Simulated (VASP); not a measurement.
Cs2GeCl:

```
CELL_PARAMETERS angstrom
5.27810 0.00000 0.00000
0.00000 5.27810 0.00000
0.00000 0.00000 4.99622
ATOMIC_POSITIONS crystal
Cs 0.00000 0.50000 0.50000
Cs 0.50000 0.00000 0.50000
Ge 0.50000 0.50000 0.00000
Cl 0.00000 0.00000 0.00000
```

The cell was built by a generator and needn't be a form met in nature.

```yaml
Program: VASP 6.6.1
Task: relaxation of cell and atoms
Functional: PBE
Potentials_or_basis: VASP PAW PBE potentials, release 64 (Cs_sv, Ge_d, Cl)
Cutoff: 600 eV
k_mesh: 5 × 5 × 6
Occupations: gaussian, width 0.05 eV
Spin: no spin polarisation
```

At the start: pressure 2.0 GPa; volume 34.80 Å³/atom.

Problem. How do energy, volume and symmetry change on relaxing?

Solution. Over 13 steps the energy falls by 214.6 meV/atom and the volume is 39.05 Å³/atom (+12.2 %); space group P4/mmm (No. 123, to 0.05 Å).

Step by step:
```csv
step,energy change (eV),largest force (eV/Å),pressure (GPa),volume (Å³)
1,0.0000,0.0000,1.98,139.19
2,-0.1726,0.0000,0.93,147.93
3,-0.4223,0.0000,-0.63,171.38
4,-0.2941,0.0000,-1.80,221.56
5,-0.4632,0.0000,-1.25,187.31
6,-0.6414,0.0000,-1.29,185.06
7,-0.7212,0.0000,-1.27,182.71
8,-0.7261,0.0000,-1.03,175.96
9,-0.7512,0.0000,-1.23,180.64
10,-0.8447,0.0000,-0.53,164.19
11,-0.8582,0.0000,-0.05,156.85
12,-0.8583,0.0000,0.00,156.22
13,-0.8584,0.0000,0.00,156.20
```

Final structure:
```yaml
crystal:
  lattice:
    - [6.34310, 0.00000, 0.00000]
    - [0.00000, 6.34310, 0.00000]
    - [0.00000, 0.00000, 3.88227]
  atoms:
    - { symbol: Cs, position: [0.00000, 0.50000, 0.50000] }
    - { symbol: Cs, position: [0.50000, 0.00000, 0.50000] }
    - { symbol: Ge, position: [0.50000, 0.50000, 0.00000] }
    - { symbol: Cl, position: [0.00000, 0.00000, 0.00000] }
```

Caveat: an odd number of electrons without spin polarisation forces a metal; a magnetic or distorted state may lie lower.

Time and hardware: the PBE cell relaxation behind this (4 atoms in its input) took 17 min of wall time on one MPI rank of Intel Xeon Platinum 8375C (Ice Lake). Command: `mpirun -np 1 vasp_std > vasp.out`. The host was shared with other jobs, which can slow a run.
